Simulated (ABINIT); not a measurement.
Crystal: TiTe.

```
Ti Te
1.0
     3.63109    0.00000    0.00000
     0.00000    3.63109    0.00000
     0.00000    0.00000    3.63109
Ti Te
1 1
Direct
  0.00000 0.00000 0.00000
  0.50000 0.50000 0.50000
```

The cell comes from a database or a generator and needn't be the stable form of this composition.

Base run:

* Program: ABINIT 10.8.3 (patched build)
* Functional: LDA
* Potentials or basis: JTH PAW LDA v2.0
* Cutoff: 408 eV
* k mesh: 5 × 5 × 5
* Occupations: gaussian, width 0.05 eV
* Spin: collinear spin, ferromagnetic start
* Starting moments: [2.0, 0.0] μB
* Fixed moment: 0 μB
* Hubbard terms: Ti d U = 6 eV

Its results: pressure -12.3 GPa.

**Question.** The run is repeated on the same cell with these changes: spin from collinear spin, ferromagnetic start to collinear spin; fixed moment from 0 μB to 1 μB. What comes out?

**Answer.** Pressure -8.2 GPa; site moments Ti +1.08; Te -0.18 μB.

Caveats: the total moment is fixed, so each spin has its own Fermi level; the U is typed as a test and isn't derived for this compound; the moment is held away from its start (some runs).

Time and hardware: of two timed runs behind this (LDA+U single point; inputs of 2 atoms), the shorter took 7.7 s of wall time and the longer 28 s, on one thread of Arm Neoverse V1. Launch command: `abinit run.abi > log 2>&1`. The hosts were shared, so the times are rough.
